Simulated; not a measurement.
Computed with DFT PBE, scalar-relativistic, plane waves, PAW. Settings: cutoff 420 eV, Γ-centred meshes spaced at most about 0.3 Å⁻¹, and about 0.25 Å⁻¹ or finer for metals (2π included), Gaussian smearing. No spin polarisation in the final relaxations.

All energies are static (0 K, no zero-point motion). Both are relaxed sheets, periodic along a and b.

Two forms of Ca2C were relaxed alike.

1. Layer group p6/mmm (No. 80), a = 4.590 Å, b = 4.590 Å, γ = 120.0°, thickness 0.00 Å between the outermost nuclei. Ca at height 0.00 Å has 3 Ca at 2.65 Å and 3 C at 2.65 Å; C at height 0.00 Å has 6 Ca at 2.65 Å.

2. Layer group p-3m1 (No. 72), a = 3.915 Å, b = 3.915 Å, γ = 120.0°, thickness 2.33 Å between the outermost nuclei. Ca at height 0.00 Å has 3 C at 2.54 Å; C at height 1.16 Å has 6 Ca at 2.54 Å.

Question: Which would you expect to be lower, and how large is the difference?

Answer: Cell 2 is lower, by 0.96 eV/atom. Cell 1 has layer group p6/mmm (No. 80), 6.1 Å²/atom and a gap of 0.79 eV on its mesh; cell 2 has layer group p-3m1 (No. 72), 4.4 Å²/atom and no gap. Even the lower one lies +0.44 eV/atom against the reference forms of the elements (uncorrected), so neither is stable at this level. Both come from invented guesses.

Kohn–Sham gaps at this level usually fall short of measured ones. A magnetic state wasn't ruled out in cells without spin, among them p-3m1. Cells relaxed within their symmetry can be saddle points.

Time and hardware: of two of the runs behind this (PBE cell relaxation; inputs of 3 atoms), the shorter needed 15 s of wall time and the longer 33 s, on one thread of Arm Neoverse V2. Launch command: `dft run input.yaml --threads 1 --pin off --max-ram 2048MiB --backend cpu --events-out ev --progress --plain --runs-dir out`. The hosts were shared with other jobs. The program was a development build.
